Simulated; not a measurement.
These are results of DFT PBE, scalar-relativistic, plane waves, PAW, not measurements. All cells share a 420 eV cutoff and Γ-centred k meshes spaced about 0.3 Å⁻¹ or finer (0.25 for metals, 2π included). Collinear spin in cells that started with moments and kept them past the coarse steps, no spin elsewhere.

All energies are static (0 K, no zero-point motion). All come from trial cells, and lower structures may exist.

Task: Order these relaxed structures of Mg3MnP3 by energy, lowest first, with the energy over the lowest of them.
A.

```cif
data_structure
_symmetry_space_group_name_H-M 'Pmmm'
_symmetry_Int_Tables_number 47
_cell_length_a 3.2923
_cell_length_b 4.0579
_cell_length_c 10.6997
_cell_angle_alpha 90.000
_cell_angle_beta 90.000
_cell_angle_gamma 90.000
_cell_volume 142.95
loop_
_atom_site_label
_atom_site_type_symbol
_atom_site_symmetry_multiplicity
_atom_site_Wyckoff_symbol
_atom_site_fract_x
_atom_site_fract_y
_atom_site_fract_z
_atom_site_occupancy
Mg1 Mg 1 a 0.00000 0.00000 0.00000 1
Mg2 Mg 2 t 0.50000 0.50000 0.24099 1
Mn1 Mn 1 c 0.00000 0.00000 0.50000 1
P1 P 1 f 0.50000 0.50000 0.00000 1
P2 P 2 q 0.00000 0.00000 0.28407 1
```

B.

```cif
data_structure
_symmetry_space_group_name_H-M 'Pm-3m'
_symmetry_Int_Tables_number 221
_cell_length_a 5.1567
_cell_length_b 5.1567
_cell_length_c 5.1567
_cell_angle_alpha 90.000
_cell_angle_beta 90.000
_cell_angle_gamma 90.000
_cell_volume 137.13
loop_
_atom_site_label
_atom_site_type_symbol
_atom_site_symmetry_multiplicity
_atom_site_Wyckoff_symbol
_atom_site_fract_x
_atom_site_fract_y
_atom_site_fract_z
_atom_site_occupancy
Mg1 Mg 3 c 0.00000 0.50000 0.50000 1
Mn1 Mn 1 a 0.00000 0.00000 0.00000 1
P1 P 3 d 0.50000 0.00000 0.00000 1
```

C.

```cif
data_structure
_symmetry_space_group_name_H-M 'P6/mmm'
_symmetry_Int_Tables_number 191
_cell_length_a 5.7538
_cell_length_b 5.7538
_cell_length_c 4.4188
_cell_angle_alpha 90.000
_cell_angle_beta 90.000
_cell_angle_gamma 120.000
_cell_volume 126.69
loop_
_atom_site_label
_atom_site_type_symbol
_atom_site_symmetry_multiplicity
_atom_site_Wyckoff_symbol
_atom_site_fract_x
_atom_site_fract_y
_atom_site_fract_z
_atom_site_occupancy
Mg1 Mg 3 g 0.50000 0.00000 0.50000 1
Mn1 Mn 1 a 0.00000 0.00000 0.00000 1
P1 P 2 c 0.33333 0.66667 0.00000 1
P2 P 1 b 0.00000 0.00000 0.50000 1
```

Result: B (0 meV/atom), A (21 meV/atom), C (190 meV/atom). Forms: B Pm-3m, moments up to 3.6 μB; A Pmmm, moments up to 3.7 μB; C P6/mmm, moments up to 3.5 μB. Counting P atoms around Mg and Mn (those within 1.25 times the shortest such distance or 1.15 times the sum of covalent radii; a plus sign parts nearer from farther groups; a slash parts the counts of unlike sites): B has Mg 4, Mn 6; A has Mg 5/4+2, Mn 2; C has Mg 6, Mn 2.

The magnetic state reached may not be the lowest. With atoms moved at random, Pm-3m came back. Without a clear test, and held by symmetry: Pmmm and P6/mmm. Some structure types and database cells were kept out of the candidates from the start, so a known form may be missing.

Run times: 6 of the runs behind this (PBE cell relaxation; inputs of 7 atoms) took 14 s to 6.5 min of wall time each (median 2.4 min), on one thread of Arm Neoverse V1. Launch command: `dft run input.yaml --threads 1 --pin off --max-ram 2560MiB --backend cpu --events-out ev --progress --plain --runs-dir out`. The hosts were shared, and the program was a development build.
